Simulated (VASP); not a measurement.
# TiN in VASP: relaxation of the atoms with PBE

Aim: the relaxation of the atoms of TiN with PBE.

Everything below comes from runs of VASP 6.6.1. Logs are shortened: lines on timing, memory, paths and dates and some standing lists are left out, and cuts for length are marked.

### 1 The structure

The cell holds a slab with vacuum, 10 atoms: a = 2.998 Å, b = 2.998 Å, c = 22.480 Å, α = 90.00°, β = 90.00°, γ = 90.00°.

The cell was built by a generator and needn't be a form met in nature.

### 2 Relaxation of the atoms, PBE

INCAR reads:

```
SYSTEM = TiN
ALGO     = Normal         ! electronic algorithm
EDIFF    = 1E-7           ! SCF threshold, eV
EDIFFG   = -0.01          ! ionic threshold
ENCUT    = 520            ! plane-wave cutoff, eV
GGA      = PE             ! functional
IBRION   = 2              ! ionic algorithm
ISIF     = 2              ! what is computed and relaxed
ISMEAR   = 1              ! smearing method
LASPH    = .TRUE.         ! aspherical terms in the spheres
LCHARG   = .FALSE.        ! write CHGCAR
LREAL    = .FALSE.        ! projectors in reciprocal space
LWAVE    = .FALSE.        ! write WAVECAR
NELM     = 60             ! most SCF steps
NSW      = 60             ! ionic steps
PREC     = Accurate       ! precision mode
SIGMA    = 0.1            ! smearing width, eV
```

KPOINTS reads:

```
k-points
0
G
  14 14 1
  0 0 0
```

POSCAR reads:

```
TiN
1.0
    2.9981327522      0.0000000000      0.0000000000
    0.0000000000      2.9981327522      0.0000000000
    0.0000000000      0.0000000000     22.4800000000
Ti N
5 5
Direct
    0.0000000000      0.0000000000      0.3113879004
    0.5000000000      0.5000000000      0.4056939502
    0.0000000000      0.0000000000      0.5000000000
    0.5000000000      0.5000000000      0.5943060498
    0.0000000000      0.0000000000      0.6886120996
    0.5000000000      0.5000000000      0.3113879004
    0.0000000000      0.0000000000      0.4056939502
    0.5000000000      0.5000000000      0.5000000000
    0.0000000000      0.0000000000      0.5943060498
    0.5000000000      0.5000000000      0.6886120996
```

Potentials or basis: VASP PAW PBE potentials, release 64 (Ti_sv, N).

The run is started by

```
> cat potpaw_PBE.64/Ti_sv/POTCAR potpaw_PBE.64/N/POTCAR > POTCAR
> mpirun -np 1 vasp_std > vasp.out
```

OUTCAR:

```text
SYSTEM = TiN
   EDIFF = 1E-7
   EDIFFG = -0.01
   ENCUT = 520
   GGA = PE
   IBRION = 2
   ISIF = 2
   ISMEAR = 1
   LASPH = .TRUE.
   LREAL = .FALSE.
   NELM = 60
   NSW = 60
   PREC = Accurate

 ion  position               nearest neighbor table
   1  0.000  0.000  0.311-   7 2.12   6 2.12   6 2.12   6 2.12   6 2.12
   2  0.500  0.500  0.406-   8 2.12   6 2.12   7 2.12   7 2.12   7 2.12   7 2.12
   3  0.000  0.000  0.500-   7 2.12   9 2.12   8 2.12   8 2.12   8 2.12   8 2.12
   4  0.500  0.500  0.594-   8 2.12  10 2.12   9 2.12   9 2.12   9 2.12   9 2.12
   5  0.000  0.000  0.689-   9 2.12  10 2.12  10 2.12  10 2.12  10 2.12
   6  0.500  0.500  0.311-   2 2.12   1 2.12   1 2.12   1 2.12   1 2.12
   7  0.000  0.000  0.406-   3 2.12   1 2.12   2 2.12   2 2.12   2 2.12   2 2.12
   8  0.500  0.500  0.500-   2 2.12   4 2.12   3 2.12   3 2.12   3 2.12   3 2.12
   9  0.000  0.000  0.594-   3 2.12   5 2.12   4 2.12   4 2.12   4 2.12   4 2.12
  10  0.500  0.500  0.689-   4 2.12   5 2.12   5 2.12   5 2.12   5 2.12

  LATTYP: Found a simple tetragonal cell.
 ALAT       =     2.9981327522
 C/A-ratio  =     7.4980002081

  Lattice vectors:

 A1 = (   2.9981327522,   0.0000000000,   0.0000000000)
 A2 = (   0.0000000000,   2.9981327522,   0.0000000000)
 A3 = (   0.0000000000,   0.0000000000,  22.4800000000)

Analysis of symmetry for initial positions (statically):
=====================================================================
 Subroutine PRICEL returns:
 Original cell was already a primitive cell.

 Routine SETGRP: Setting up the symmetry group for a
 simple tetragonal supercell.

 Subroutine GETGRP returns: Found 16 space group operations
 (whereof 16 operations were pure point group operations)
 out of a pool of 16 trial point group operations.

The static configuration has the point symmetry D_4h.

Analysis of symmetry for dynamics (positions and initial velocities):
=====================================================================
 Subroutine PRICEL returns:
 Original cell was already a primitive cell.

 Routine SETGRP: Setting up the symmetry group for a
 simple tetragonal supercell.

 Subroutine GETGRP returns: Found 16 space group operations
 (whereof 16 operations were pure point group operations)
 out of a pool of 16 trial point group operations.

The dynamic configuration has the point symmetry D_4h.

 Subroutine INISYM returns: Found 16 space group operations
 (whereof 16 operations are pure point group operations),
 and found     1 'primitive' translations

----------------------------------------------------------------------------------------

                                     Primitive cell

  volume of cell :     202.0682

  direct lattice vectors                    reciprocal lattice vectors
     2.998132752  0.000000000  0.000000000     0.333540935  0.000000000  0.000000000
     0.000000000  2.998132752  0.000000000     0.000000000  0.333540935  0.000000000
     0.000000000  0.000000000 22.480000000     0.000000000  0.000000000  0.044483986

  length of vectors
     2.998132752  2.998132752 22.480000000     0.333540935  0.333540935  0.044483986

  position of ions in fractional coordinates (direct lattice)
     0.000000000  0.000000000  0.311387900
     0.500000000  0.500000000  0.405693950
     0.000000000  0.000000000  0.500000000
     0.500000000  0.500000000  0.594306050
     0.000000000  0.000000000  0.688612100
     0.500000000  0.500000000  0.311387900
     0.000000000  0.000000000  0.405693950
     0.500000000  0.500000000  0.500000000
     0.000000000  0.000000000  0.594306050
     0.500000000  0.500000000  0.688612100

  ion indices of the primitive-cell ions
   primitive index   ion index
                 1           1
                 2           2
                 3           3
                 4           4
                 5           5
                 6           6
                 7           7
                 8           8
                 9           9
                10          10

----------------------------------------------------------------------------------------

 KPOINTS: k-points

Automatic generation of k-mesh.
 Grid dimensions read from file:
 generate k-points for:   14   14    1

 Generating k-lattice:

  Cartesian coordinates                     Fractional coordinates (reciprocal lattice)
     0.023824352  0.000000000  0.000000000     0.071428571  0.000000000  0.000000000
     0.000000000  0.023824352  0.000000000     0.000000000  0.071428571  0.000000000
     0.000000000  0.000000000  0.044483986     0.000000000  0.000000000  1.000000000

  Length of vectors
     0.023824352  0.023824352  0.044483986

  Shift w.r.t. Gamma in fractional coordinates (k-lattice)
     0.000000000  0.000000000  0.000000000

 Subroutine IBZKPT returns following result:
 ===========================================

 Found     36 irreducible k-points:

 Following reciprocal coordinates:
            Coordinates               Weight
  0.000000  0.000000  0.000000      1.000000
  0.071429  0.000000  0.000000      4.000000
  0.142857  0.000000  0.000000      4.000000
  0.214286  0.000000  0.000000      4.000000
  0.285714  0.000000  0.000000      4.000000
  0.357143  0.000000  0.000000      4.000000
[... 16 lines left out ...]
  0.285714  0.214286  0.000000      8.000000
  0.357143  0.214286  0.000000      8.000000
 [... further k-points ...]
   k-points           NKPTS =     36   k-points in BZ     NKDIM =     36   number of bands    NBANDS=     51
   number of dos      NEDOS =    301   number of ions     NIONS =     10
   total plane-waves  NPLWV =  96768
   dimension x,y,z NGX =    24 NGY =   24 NGZ =  168
   dimension x,y,z NGXF=    48 NGYF=   48 NGZF=  336
   ions per type =               5   5
   NGX,Y,Z   is equivalent  to a cutoff of  13.31, 13.31, 12.42 a.u.
   NGXF,Y,Z  is equivalent  to a cutoff of  26.62, 26.62, 24.85 a.u.
 SYSTEM =  TiN
   PREC   = accura    normal or accurate (medium, high low for compatibility)
   ISTART =      0    job   : 0-new  1-cont  2-samecut
   ICHARG =      2    charge: 1-file 2-atom 10-const
   ISPIN  =      1    spin polarized calculation?
   LNONCOLLINEAR =      F non collinear calculations
   LSORBIT =      F    spin-orbit coupling
   LASPH  =      T    aspherical Exc in radial PAW
   ENCUT  =  520.0 eV  38.22 Ry    6.18 a.u.   5.57  5.57 41.80*2*pi/ulx,y,z
   NELM   =     60;   NELMIN=  2; NELMDL= -5     # of ELM steps
   EDIFF  = 0.1E-06   stopping-criterion for ELM
   LREAL  =      F    real-space projection
   EDIFFG = -.1E-01   stopping-criterion for IOM
   NSW    =     60    number of steps for IOM
   IBRION =      2    ionic relax: 0-MD 1-quasi-New 2-CG
   NFREE  =      1    steps in history (QN), initial steepest desc. (CG)
   ISIF   =      2    stress and relaxation
   ISYM   =      2    0-nonsym 1-usesym 2-fastsym
   POTIM  = 0.5000    time-step for ionic-motion
   TEBEG  =    0.0;   TEEND  =   0.0 temperature during run
   PSTRESS=    0.0 pullay stress
   NELECT =      85.0000    total number of electrons
   NUPDOWN=      -1.0000    fix difference up-down
   EMIN   =  10.00;   EMAX   =-10.00  energy-range for DOS
   EFERMI =   0.00;   METHOD = LEGACY
   ISMEAR =     1;   SIGMA  =   0.10  broadening in eV -4-tet -1-fermi 0-gaus
   EFERMI_NEDOS =   21; number of points for ismear=-14 and -15
   IALGO  =     38    algorithm
   IMIX   =      4    mixing-type and parameters
     AMIX     =   0.40;   BMIX     =  1.00
     AMIX_MAG =   1.60;   BMIX_MAG =  1.00
  volume/ion in A,a.u.               =      20.21       136.36
  Fermi-wavevector in a.u.,A,eV,Ry     =   1.226634  2.318003 20.471760  1.504632
  Thomas-Fermi vector in A             =   2.361628
   LORBIT       =      0    0 simple, 1 ext, 2 COOP (PROOUT), +10 PAW based schemes
   GGA     = PE    functional components
   LHFCALC =     F    Hartree Fock is set to
   AEXX    =    0.0000 exact exchange contribution
   IVDW    =     0    specifies the selected vdW correction
   LEPSILON=     F    determine dielectric tensor
   LRPA    =     F    only Hartree local field effects (RPA)
 conjugate gradient relaxation of ions
 non-spin polarized calculation
 Methfessel and Paxton  Order N= 1 SIGMA  =   0.10
  energy-cutoff  :      520.00
  volume of cell :      202.07
 maximum number of plane-waves:      5489
 NGX is ok and might be reduce to    24
   NGX = 11   NGY = 11   NGZ = 83

--------------------------------------- Ionic step        1  -------------------------------------------

 number of electron      84.9999993 magnetization

 Free energy of the ion-electron system (eV)
  ---------------------------------------------------
  ext. energy  EPLUGINS =         0.00000000
  ---------------------------------------------------
  free energy    TOTEN  =       -96.45278650 eV

  energy without entropy =      -96.44933877  energy(sigma->0) =      -96.45163726

------------------------ aborting loop because EDIFF is reached ----------------------------------------

  FORCE on cell =-STRESS in cart. coord.  units (eV):
  Direction    XX          YY          ZZ          XY          YZ          ZX
  --------------------------------------------------------------------------------------
  -------------------------------------------------------------------------------------
  Total       -4.1003320     -4.1003320     -2.2934937      0.0000000      0.0000000     -0.0000000
  in kB      -32.5110936    -32.5110936    -18.1848659      0.0000000      0.0000000     -0.0000000
  external PRESSURE =     -27.7356844 kB  Pullay stress =       0.0000000 kB
[... 113 lines left out ...]
  FREE ENERGIE OF THE ION-ELECTRON SYSTEM (eV)
  ---------------------------------------------------
  free  energy   TOTEN  =       -96.7887263901 eV

  energy  without entropy=      -96.7885935091  energy(sigma->0) =      -96.78868210

[... ionic steps 4 to 8 ...]

--------------------------------------- Ionic step        9  -------------------------------------------

 number of electron      84.9999986 magnetization

------------------------ aborting loop because EDIFF is reached ----------------------------------------

  FORCE on cell =-STRESS in cart. coord.  units (eV):
  Direction    XX          YY          ZZ          XY          YZ          ZX
  --------------------------------------------------------------------------------------
  -------------------------------------------------------------------------------------
  Total       -4.0840171     -4.0840171     -0.2529527      0.0000000      0.0000000      0.0000000
  in kB      -32.3817348    -32.3817348     -2.0056350      0.0000000      0.0000000      0.0000000
  external PRESSURE =     -22.2563682 kB  Pullay stress =       0.0000000 kB
[... 73 lines left out ...]
  energy  without entropy=      -96.7989175025  energy(sigma->0) =      -96.79966658

--------------------------------------- Ionic step       11  -------------------------------------------

 number of electron      84.9999987 magnetization

 Free energy of the ion-electron system (eV)
  ---------------------------------------------------
  ext. energy  EPLUGINS =         0.00000000
  ---------------------------------------------------
  free energy    TOTEN  =       -96.80005739 eV

  energy without entropy =      -96.79899484  energy(sigma->0) =      -96.79970321

 E-fermi :   3.8488     XC(G=0):  -6.8777

 val. band max:        3.8391593990   @ k =   0.2857   0.1429   0.0000
 cond. band min:       3.8555255718   @ k =   0.2857   0.0000   0.0000
 fundamental gap:      0.0163661727
 Fermi energy:         3.8488360757

 k-point     1 :       0.0000    0.0000    0.0000
  band No.  band energies     occupation
      1     -53.9792      2.00000
      2     -53.9452      2.00000
      3     -53.9389      2.00000
      4     -53.8094      2.00000
      5     -53.7984      2.00000
      6     -30.4567      2.00000
[... 1285 lines left out ...]
     50       5.5489     -0.00000
     51       5.8215     -0.00000

 [... further k-points ...]
[... 5 lines left out ...]
  --------------------------------------------------------------------------------------
  -------------------------------------------------------------------------------------
  Total       -4.0446506     -4.0446506     -0.1027014      0.0000000      0.0000000     -0.0000000
  in kB      -32.0696015    -32.0696015     -0.8143081      0.0000000      0.0000000     -0.0000000
  external PRESSURE =     -21.6511704 kB  Pullay stress =       0.0000000 kB
[... 25 lines left out ...]
  FREE ENERGIE OF THE ION-ELECTRON SYSTEM (eV)
  ---------------------------------------------------
  free  energy   TOTEN  =       -96.8000573949 eV

  energy  without entropy=      -96.7989948409  energy(sigma->0) =      -96.79970321

 reached required accuracy - stopping structural energy minimisation
```

Run time: 38 min. Hardware: 1 thread of AMD EPYC 9R45 (Zen 5), shared host; peak memory 0.46 GiB.

What came out:

```yaml
Free_energy: -96.8001 eV
Energy_gained_by_relaxing: 34.7 meV/atom
Ionic_steps: 11
Band_gap_on_the_k_mesh: none (metal or under the smearing width)
```

Step by step:
| step | energy change (eV) | largest force (eV/Å) | pressure (GPa) |
| --- | --- | --- | --- |
| 1 | 0.0000 | 2.0023 | -2.77 |
| 2 | -0.3359 | 0.3678 | -2.07 |
| 3 | -0.3359 | 0.3463 | -2.08 |
| 4 | -0.3456 | 0.1213 | -2.20 |
| 5 | -0.3471 | 0.0395 | -2.27 |
| 6 | -0.3471 | 0.0400 | -2.27 |
| 7 | -0.3472 | 0.0206 | -2.24 |
| 8 | -0.3472 | 0.0178 | -2.24 |
| 9 | -0.3472 | 0.0125 | -2.23 |
| 10 | -0.3473 | 0.0118 | -2.18 |
| 11 | -0.3473 | 0.0014 | -2.17 |

Final structure:
```xyz
10
Lattice="2.9981 0.0000 0.0000 0.0000 2.9981 0.0000 0.0000 0.0000 22.4800" Properties=species:S:1:pos:R:3 pbc="T T T"
Ti    0.0000    0.0000    7.1039
Ti    1.4991    1.4991    9.1147
Ti    0.0000    0.0000   11.2400
Ti    1.4991    1.4991   13.3653
Ti    2.9981    0.0000   15.3761
N     1.4991    1.4991    6.9251
N     0.0000    2.9981    9.1134
N     1.4991    1.4991   11.2400
N     0.0000    0.0000   13.3666
N     1.4991    1.4991   15.5549
```
